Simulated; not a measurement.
**Kick test of a cell of NdBrO**

The structure comes from a generated guess, relaxed at this level; another structure or a mixture of phases may lie lower.

These are results of an electronic-structure code, DFT PBE, scalar-relativistic, plane waves, PAW, and for the lanthanide a 4f-in-core norm-conserving potential, not measurements. Cutoff 660 eV; k points 6×6×4 on the computed 6-atom cell (Γ-centred); Gaussian smearing, width 0.02 eV; no spin polarisation.

The cell below (6 atoms, space group P4/nmm (No. 129)) is relaxed within its symmetry.

```xyz
6
Lattice="4.0008 0.0000 0.0000 0.0000 4.0008 0.0000 0.0000 0.0000 9.1724" Properties=species:S:1:pos:R:3 pbc="T T T"
Nd    2.0004    0.0000    7.9672
Nd    0.0000    2.0004    1.2052
Br    2.0004    0.0000    2.8716
Br    0.0000    2.0004    6.3008
O     0.0000    0.0000    0.0000
O     2.0004    2.0004    0.0000
```

For the test a repeat of it with 12 atoms (edges 4.00, 8.00, 9.17 Å) was strained at random (σ = 1.5 % a component), the atoms were moved at random (σ = 0.05 Å), and all was relaxed again on a coarse 4×2×2 mesh (in the run’s order of axes) with 0.10 eV smearing, with no symmetry imposed.

Weakly bound directions are ill-defined at this level, which has no dispersion term.

Problem. What happens?

Solution. It returns, within 1 meV/atom of the unmoved cell on that mesh and with the same symmetry when read at 0.1 Å (P-1 at 0.01 Å, so small strains and shifts remain). So it is stable against the distortions that fit this cell and that this random move excites. Modes that don't fit the cell aren't tested.

The lanthanide is trivalent by construction, without f bands, f moments or other valences.

Wall-clock times, where recorded: PBE single point (12 atoms), 34 s; PBE cell relaxation (2 runs, 6 to 12 atoms), 1.8 to 3.2 min each. They ran on one thread of Arm Neoverse V2. Launch command: `dft run input.yaml --threads 1 --pin off --max-ram 2816MiB --backend cpu --events-out ev --progress --plain --runs-dir out`. This isn't a like-for-like benchmark. The hosts were shared, so the times are rough. The program was a development build.
